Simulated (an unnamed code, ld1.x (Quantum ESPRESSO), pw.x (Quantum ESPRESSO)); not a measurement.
Hf (Z = 72): does the RRKJ potential hold in the solid?

ld1.x (Quantum ESPRESSO) 7.5 input, shortened:

```
&input
   title='Hf', zed=72., rel=1, dft='PBESOL', iswitch=3,
   config='[Xe] 4f14 5d2 6s1 6p0'
 /
 &inputp
   pseudotype=2, tm=.false., lloc=0,
   nlcc=.false.
 /
3
6P  2  1   0.00   0.00  3.10  3.10  0.0
5D  3  2   2.00   0.00  2.95  2.95  0.0
6S  1  0   1.00   0.00  2.25  2.25  0.0
 &test
   configts(1)='5d2 6s1 6p0'
 /
```

Atomic tests: cutoffs needed: 18 Ry and 30 Ry (the cutoffs (Ry, on a coarse ladder) from which the occupation-weighted sum of valence levels, in a spherical-Bessel basis at the reference potential, stays within 10 and 1 mRy of its value at 400 Ry); ghost test: no extra level below or beside the all-electron valence levels (p, d, s, f tested) (spherical-Bessel basis up to 400 Ry, 20 bohr box); largest excitation error: +182 meV (all-electron minus pseudo) for 5d1 6s0 6p0, out of 7 test configurations.

Crystal test: diamond Hf in pw.x 7.5, no spin, 8³ k-points, Fermi–Dirac smearing 0.01 Ry, cutoffs 40/160 Ry. The reference is all-electron LAPW (unnamed code) with the same functional, mesh and smearing; V0 and B0 come from Birch–Murnaghan fits to the pressures at five volumes. Errors are pseudo minus all-electron; Δ is the rms difference of the E(V) curves that follow from these fits, minima aligned, over ±6 % about the mean V0. Mesh and smearing are coarse, so the numbers serve the comparison and aren't converged zero-temperature values; the lattice is a test structure that the element need not adopt.

All-electron: a0 = 6.385 Å (V0 = 32.54 Å³/atom), B0 = 29.5 GPa.

Task: How far does the potential miss the all-electron equation of state?

Result: mean pressure error (GPa): +1.15; a0 (Å): 6.472; a0 error (%): +1.36; B0 error (%): -4.5; Δ (meV/atom): 8.3. The largest radius (3.10 bohr) exceeds half the bond length (2.61 bohr), so the spheres overlap, which is one possible source of error among others. This is a poor potential for the solid.

| V (Å³/atom) | P all-electron (GPa) | P pseudo (GPa) |
| --- | --- | --- |
| 30.927 | 1.57 | 2.71 |
| 31.741 | 0.75 | 1.91 |
| 32.555 | -0.01 | 1.16 |
| 33.369 | -0.72 | 0.43 |
| 34.183 | -1.39 | -0.25 |

Task: At the middle volume, how do free energy and pressure move when the wave cutoff is lowered (ecutrho kept at four times it)?

Result:

```json
{"cutoff (Ry)": "18", "shift of F (meV/atom)": "+52.7", "shift of P (GPa)": "-0.78"}
{"cutoff (Ry)": "24", "shift of F (meV/atom)": "+18.1", "shift of P (GPa)": "-0.27"}
{"cutoff (Ry)": "32", "shift of F (meV/atom)": "+1.7", "shift of P (GPa)": "+0.04"}
```

The run at the middle volume (29 k-points, 15 iterations) took about 14 s on one core of a shared host (Neoverse-V1, 32 threads, 247 GiB, load 31).
